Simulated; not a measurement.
**Structure search: one KPd₂Se₂I candidate**

Level of theory: DFT PBE, scalar-relativistic, plane waves, PAW. Cutoff 420 eV, Gaussian smearing, Γ-centred meshes. Cell and atoms relax first on a coarse mesh, the cell is then made exact in the group found at 0.06 to 0.08 Å, and last on a converged mesh; the steps can't lower the symmetry of their start. No spin polarisation.

A trial structure of KPd₂Se₂I was built thus: species swapped into a database cell of Ba2IBrF2 (P4mm, No. 99), with Pd on the Ba sites, K on the Br sites and Se on the F sites. Its size is a rough estimate.

```
K Pd Se I
1.0
     4.54276    0.00000    0.00000
     0.00000    4.54276    0.00000
     0.00000    0.00000    7.85207
K Pd Se I
1 2 2 1
Direct
  0.50000 0.50000 0.34010
  0.50000 0.50000 0.82740
  0.00000 0.00000 0.18519
  0.50000 0.00000 0.00296
  0.00000 0.50000 0.00296
  0.00000 0.00000 0.64139
```

Formation energies are uncorrected and refer to the elements' standard structures at the same level.

Question: Which structure results?

Answer: The symmetry stays P4mm (No. 99). The volume per atom grows by 10.0 %, from 27.0 to 29.7 Å³. The shortest distance goes from 2.66 Å (Pd–Se) to 2.49 Å (Pd–Se). The end is written in a standard setting, so origin, axes and order of atoms can differ from the start's. Conventional cell: a = 4.756 Å, c = 7.879 Å. K is surrounded by 4 I at 3.48 Å, 5 Pd at 3.72–3.93 Å, 4 Se at 3.82 Å and 1 Pd at 4.16 Å; Pd on its first site is surrounded by 4 Se at 2.49 Å, 1 K at 3.72 Å, 4 Pd at 3.77 Å and 1 K at 4.16 Å; Pd on its second site is surrounded by 4 Se at 2.56 Å, 1 I at 2.91 Å, 4 Pd at 3.77 Å and 4 K at 3.93 Å; Se is surrounded by 4 Pd at 2.49–2.56 Å, 4 Se at 3.36 Å and 2 K at 3.82 Å; around I lie 1 Pd at 2.91 Å and 4 K at 3.48 Å.

```xyz
6
Lattice="4.7559 0.0000 0.0000 0.0000 4.7559 0.0000 0.0000 0.0000 7.8789" Properties=species:S:1:pos:R:3 pbc="T T T"
K     2.3779    2.3779    3.1192
Pd    2.3779    2.3779    7.2774
Pd    0.0000    0.0000    1.0933
Se    2.3779    0.0000    0.1343
Se    0.0000    2.3779    0.1343
I     0.0000    0.0000    3.9992
```

Question: Give its energy and gap.

Answer: The formation energy is −0.52 eV/atom and the gap on the 8×8×4 mesh of the 6-atom cell is 0 eV (a metal).

The last run used Gaussian smearing of 0.10 eV. Spin–orbit coupling, which can matter for I, is left out. The reference forms of I and Se are held partly by dispersion forces, which this level lacks. A structure relaxed within its symmetry needn't be a true minimum. Another cell of the same search, in Cm, lies 45 meV/atom lower, so this cell isn't the stable form at this level.

Wall-clock times with 6 atoms in the input, where recorded: PBE single point (2 runs), 21 to 22 s each on one thread; PBE cell relaxation (3 runs), 25 s to 3.2 min each on 1 to 4 threads. They ran on Intel Xeon 6975P-C (Granite Rapids). Launch command of the longest: `dft run input.yaml --threads 1 --pin off --max-ram 2560MiB --backend cpu --events-out ev --progress --plain --runs-dir out`. Each time covers all that its run computed. The hosts were shared with other jobs. The program was a development build.
